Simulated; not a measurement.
Computed with DFT PBE, scalar-relativistic, plane waves, PAW. All cells share a 420 eV cutoff and Γ-centred k meshes spaced at most about 0.3 Å⁻¹ (about 0.25 or finer for metals, 2π included). No spin polarisation.

All energies are static (0 K, no zero-point motion).

Two forms of B₃N₂Cl were relaxed alike.

1. Space group P4/mmm (No. 123), tetragonal, a = 2.395 Å, c = 12.518 Å. B on a site of symmetry 4mm is surrounded by 4 N at 1.71 Å and 1 B at 1.75 Å; B on a site of symmetry 4/mmm has 2 B at 1.75 Å; around N lie 4 B at 1.71 Å; Cl has 4 Cl at 2.39 Å.

2. Space group P6/mmm (No. 191), hexagonal, a = 6.186 Å, c = 2.875 Å. Around B on a site of symmetry -6m2 lie 2 N at 1.44 Å; B on a site of symmetry 6/mmm is surrounded by 2 Cl at 1.44 Å; N is surrounded by 2 B at 1.44 Å; around Cl lie 2 B at 1.44 Å.

Problem. Which would you expect to be lower, and how large is the difference?

Solution. Cell 1 is lower, by 103 meV/atom. Cell 1 has space group P4/mmm (No. 123), 12.0 Å³/atom and no gap on its mesh; cell 2 has space group P6/mmm (No. 191), 15.9 Å³/atom and no gap. Counting B or N atoms around Cl (for each partner element, those within 1.25 times its shortest distance or 1.15 times the sum of covalent radii, where it is the nearest in units of that sum or under 1.3; a plus sign parts groups by distance over the sum of covalent radii; the shortest distance is added where it exceeds 1.18 times the sum of covalent radii), cell 1 has Cl 2+8 from 4.3 Å and cell 2 has Cl 2. Cell 1 holds B–B units of three or more atoms (shortest 1.75 Å); in cell 2 the shortest B–B distance is 2.88 Å. Even the lower one lies +1.07 eV/atom against the reference forms of the elements (uncorrected), so neither is stable at this level. Both come from invented guesses. The lowest form computed isn't among them: it has space group P-4m2 (No. 115), 7.9 Å³/atom and lies 0.84 eV/atom below the best shown.

No dispersion correction is applied, so the spacing and binding between layers, chains or molecules are poorly described (P4/mmm, P6/mmm), and this can change margins and order among such cells. Cells relaxed within their symmetry can be saddle points. Some candidate types were left out of the draw beforehand, so a known form may be missing.
